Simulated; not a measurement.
input.yaml

```yaml
crystal:
  lattice:
    - [3.5237269157, 0.0, 0.0]
    - [-1.7618634579, 3.0516370249, 0.0]
    - [0.0, 0.0, 5.797524034]
  atoms:
    - { symbol: Bi, position: [0.3333333333, 0.6666666667, 0.25] }
    - { symbol: Bi, position: [0.6666666667, 0.3333333333, 0.75] }
hamiltonian:
  xc: r2scan
  pseudopotentials:
    kind: paw_fr
    paw:
      Bi: "pseudopotentials/Bi.paw"
basis:
  ecutwfc: 500
  fft_grid_basis: typed
kpoints:
  mp_grid: { grid: [10, 10, 6], shift: [0, 0, 0] }
magnetization:
  noncollinear: true
  spin_orbit: true
scf:
  occupations: { method: fermi_dirac, width: 0.1 }
output:
  write_density: true
  write_potential: true
  elf: true
  volumetric_format: npy
```

and its output:

```
Engine: dft, x86_64-unknown-linux-gnu
Pseudopotentials: kind: paw_fr
Pseudopotential: Bi, paw_fr, valence charge 15, recommended cutoff 500 eV (meta_gga) 
Functional definition: r2SCAN
  parameter k0 = 0.174
  parameter k1 = 0.065
  parameter a1 = 4.9479
  exchange = r2scan_x(k0 = k0, k1 = k1, a1 = a1)
  correlation = r2scan_c
non-collinear run that drives no moment, with spin-orbit: no starting moment large enough to seed its density (crystal.atoms[].spin), no starting occupations that ask for one, no magnetisation constraint and no magnetic field, so the semilocal B_xc is pinned to zero
Crystal: 2 atoms, lattice volume = 62.342 Å³
Basis set: ecut = 500 eV, 1581 PW (Γ), exchange–correlation on 108×108×180 points (64 copies of the dense FFT grid, shifted against one another)
Bands: 38, of which v1, the nominal top of the filled ones, is band 30 counted from 1 (29 counted from 0)
Symmetry: 24 space group operations + 24 with time reversal
Magnetic group: BNS 194.264 (UNI 1494), of the structure as read, at distance tolerance 4.0e-5 Å
k-points: 56 of 600
Projection manifold: j_resolved (fully-relativistic pseudo-atomic orbitals)
Non-local potential: Bi, projectors of the file, l = 0: 2, l = 1: 4, l = 2: 4, l = 3: 4
PAW form: soft (Blöchl's): semilocal exchange-correlation on the pseudo side does not see the compensation charge
PAW frozen core: Bi, regenerated for the run's functional (the file was generated under x = pbe(κ = 0.804, μ = 0.2195149727645171), c = pbe(β = 0.06672455060314922))
PAW one-centre angular grid: Bi, 590 points (default); XC on 285 of its mesh's 2899 points in the sphere
Initial density: superposition of atomic densities (chi_scale 0.1, normalization cell)
Initial wavefunctions: pseudopotential atomic-orbital guess
Functional: x = r2scan, c = r2scan; τ floored in thin density (d = 2e-4 eV/Å³)
iter 1 solved again at ethr=2.33e-5 eV; its pass at ethr=3.10e-3 eV (dr2=6.99e-3 eV) is discarded
SCF iter   1: F=—  HF=-24754.312365 eV  |F-HF|=—  |Δ(HF+E_count)|=         —  Δρ=3.65e-3  dr2=7.18e-3  dr2_τ=4.49e-5  dr2_m=0.00e0 (ungated)  ethr=2.33e-5  |M|=0.00e0 ∫|m|=0.00e0 μB  |m|>n=0.0e0 m-floor=0.0e0 τ_xc=0.0e0  β_m=0.30  ⟨swp⟩=2.0  Hψ=7542  notcnv=0
spin=Noncollinear: Kerker preconditioning applied to the charge; magnetization (m_x, m_y, m_z) channels mix plain (no charge-response kernel on spin).
SCF iter   2: F=—  HF=-24754.321490 eV  |F-HF|=—  |Δ(HF+E_count)|=   9.12e-3  Δρ=2.92e-3  dr2=4.48e-3  dr2_τ=2.42e-5  dr2_m=0.00e0 (ungated)  ethr=2.33e-5  |M|=0.00e0 ∫|m|=0.00e0 μB  |m|>n=0.0e0 m-floor=0.0e0 τ_xc=0.0e0  β_m=0.65  ⟨swp⟩=2.0  Hψ=1299  notcnv=0
SCF iter   3: F=—  HF=-24754.328765 eV  |F-HF|=—  |Δ(HF+E_count)|=   7.28e-3  Δρ=8.25e-4  dr2=4.03e-4  dr2_τ=1.65e-6  dr2_m=0.00e0 (ungated)  ethr=1.49e-5  |M|=0.00e0 ∫|m|=0.00e0 μB  |m|>n=0.0e0 m-floor=0.0e0 τ_xc=0.0e0  β_m=0.76  ⟨swp⟩=3.0  Hψ=2075  notcnv=0
SCF iter   4: F=—  HF=-24754.329243 eV  |F-HF|=—  |Δ(HF+E_count)|=   4.78e-4  Δρ=2.35e-4  dr2=4.19e-5  dr2_τ=1.21e-7  dr2_m=0.00e0 (ungated)  ethr=1.34e-6  |M|=0.00e0 ∫|m|=0.00e0 μB  |m|>n=0.0e0 m-floor=0.0e0 τ_xc=0.0e0  β_m=0.88  ⟨swp⟩=2.0  Hψ=1345  notcnv=0
SCF iter   5: F=—  HF=-24754.329311 eV  |F-HF|=—  |Δ(HF+E_count)|=   6.74e-5  Δρ=8.69e-5  dr2=5.72e-6  dr2_τ=2.13e-8  dr2_m=0.00e0 (ungated)  ethr=1.40e-7  |M|=0.00e0 ∫|m|=0.00e0 μB  |m|>n=0.0e0 m-floor=0.0e0 τ_xc=0.0e0  β_m=0.94  ⟨swp⟩=2.1  Hψ=1429  notcnv=0
SCF iter   6: F=—  HF=-24754.329320 eV  |F-HF|=—  |Δ(HF+E_count)|=   9.03e-6  Δρ=3.79e-5  dr2=1.12e-6  dr2_τ=1.52e-9  dr2_m=0.00e0 (ungated)  ethr=1.91e-8  |M|=0.00e0 ∫|m|=0.00e0 μB  |m|>n=0.0e0 m-floor=0.0e0 τ_xc=0.0e0  β_m=0.97  ⟨swp⟩=2.1  Hψ=1409  notcnv=0
SCF iter   7: F=—  HF=-24754.329322 eV  |F-HF|=—  |Δ(HF+E_count)|=   1.83e-6  Δρ=1.49e-5  dr2=1.54e-7  dr2_τ=4.70e-10  dr2_m=0.00e0 (ungated)  ethr=3.74e-9  |M|=0.00e0 ∫|m|=0.00e0 μB  |m|>n=0.0e0 m-floor=0.0e0 τ_xc=0.0e0  β_m=0.98  ⟨swp⟩=2.0  Hψ=1355  notcnv=0
SCF iter   8: F=-24754.329322 eV  HF=-24754.329322 eV  |F-HF|=1.06e-8  |Δ(HF+E_count)|=   1.81e-7  Δρ=3.81e-6  dr2=1.12e-8  dr2_τ=1.70e-11  dr2_m=0.00e0 (ungated)  ethr=3.33e-10  |M|=0.00e0 ∫|m|=0.00e0 μB  |m|>n=0.0e0 m-floor=0.0e0 τ_xc=0.0e0  ⟨swp⟩=5.2  Hψ=3178  notcnv=0
SCF 1 converged in 8 iterations: F = -24754.329322 eV  dr2 = 1.12e-8
SCF converged after 8 iterations
Magnetization: |M| = 0.0000 μB,  M = (+0.0000, +0.0000, +0.0000) μB
Absolute magnetization: 0.0000 μB (∫|m|)
  site 0: m = (+0.0000, +0.0000, +0.0000) μB, |m| = 0.0000 μB  (R = 1.45 Å)
  site 1: m = (+0.0000, +0.0000, +0.0000) μB, |m| = 0.0000 μB  (R = 1.45 Å)
Free energy (F): -24754.329322 eV
Harris-Foulkes:  -24754.329322 eV  (|F-HF|=1.06e-8)
Internal energy: -24754.291487 eV  (E = F + TS)
E sigma→0 (E₀):  -24754.310404 eV
Entropy (-TS):   -0.037834 eV (-18.917 meV/atom)
Fermi energy:    11.618740 eV
--- Per-component energies (eV) ---
  E_band       = -181.345713
  E_kinetic    = 605.915588
  E_local      = -2811.595040  (includes V_loc(G=0)·N_el)
  E_nonlocal   = 1123.871618
  E_hartree    = 893.249550
  E_xc         = -282.725915
  E_vxc        = -314.278567  (∫ρ·V_xc dr)
  E_paw        = -21311.405115  (= ΣΔE_a)
  E_vpaw       = -593.729089  (= ΣTr[D̂ρ^β])
  E_aug_tail   = -0.000504  (compensation charges beyond the density's cutoff)
  E_vtau       = 21.968322  (kinetic-family band-sum trace: ∫τ·v_τ [+ j·A + Jᵃ·Aᵃ] dr)
  E_ewald      = -2973.300864
  E_core_change = 1.699196  (= ΣΔE_core)
  E_smearing   = -0.037834  (= −TS)
  E_closure    = -0.000000  (closes the sum)
  Σ components = -24754.329322   (vs F -24754.329322, Δ=0.00e0)
--- Band table (eV; the first three rows and the last of 56) ---
  k-point 0: bands = ["-13.6845", "-13.6845", "-13.6841", "-13.6841", "-13.6751", "-13.6751", "-13.6323", "-13.6323", "-10.7111", "-10.7111", "-10.7054", "-10.7054", "-10.7001", "-10.7001", "-10.6732", "-10.6732", "-10.6565", "-10.6565", "-10.5873", "-10.5873", "-2.3655", "-2.3655", "0.6273", "0.6273", "6.0408", "6.0408", "14.0555", "14.0555", "14.1906", "14.1906", "16.1782", "16.1782", "17.8980", "17.8980", "17.9208", "17.9208", "19.4678", "19.4678"]
  k-point 1: bands = ["-13.6839", "-13.6839", "-13.6805", "-13.6805", "-13.6757", "-13.6757", "-13.6357", "-13.6357", "-10.7191", "-10.7191", "-10.7043", "-10.7043", "-10.6929", "-10.6929", "-10.6674", "-10.6674", "-10.6559", "-10.6559", "-10.5930", "-10.5930", "-2.2410", "-2.2410", "0.2560", "0.2560", "6.6758", "6.6758", "13.7431", "13.7431", "14.1521", "14.1521", "16.2841", "16.2841", "16.8268", "16.8268", "17.7835", "17.7835", "19.5681", "19.5681"]
  k-point 2: bands = ["-13.6823", "-13.6823", "-13.6775", "-13.6775", "-13.6709", "-13.6709", "-13.6451", "-13.6451", "-10.7231", "-10.7231", "-10.7131", "-10.7131", "-10.6771", "-10.6771", "-10.6573", "-10.6573", "-10.6517", "-10.6517", "-10.6087", "-10.6087", "-1.8720", "-1.8720", "-0.5133", "-0.5133", "8.2203", "8.2203", "12.2630", "12.2630", "14.4350", "14.4350", "15.5951", "15.5951", "16.5828", "16.5828", "17.4588", "17.4588", "19.8744", "19.8744"]
  k-point 55: bands = ["-13.6632", "-13.6632", "-13.6529", "-13.6529", "-13.6380", "-13.6380", "-13.6258", "-13.6258", "-10.7107", "-10.7107", "-10.6644", "-10.6644", "-10.6404", "-10.6404", "-10.6295", "-10.6295", "-10.6172", "-10.6172", "-10.5846", "-10.5846", "1.5493", "1.5493", "1.5529", "1.5529", "7.1462", "7.1462", "7.4783", "7.4783", "8.8847", "8.8847", "9.5103", "9.5103", "14.1231", "14.1231", "14.6411", "14.6411", "19.4313", "19.4313"]
```

Command:

```sh
dft run input.yaml --threads 1 --pin off --max-ram 3584MiB --backend cpu --events-out ev --progress --plain --runs-dir out
```

On 1 thread of Intel(R) Xeon(R) Platinum 8259CL CPU @ 2.50GHz (Skylake/Cascade Lake) (shared host) this took about 68 s of wall time and 67 s of CPU time.
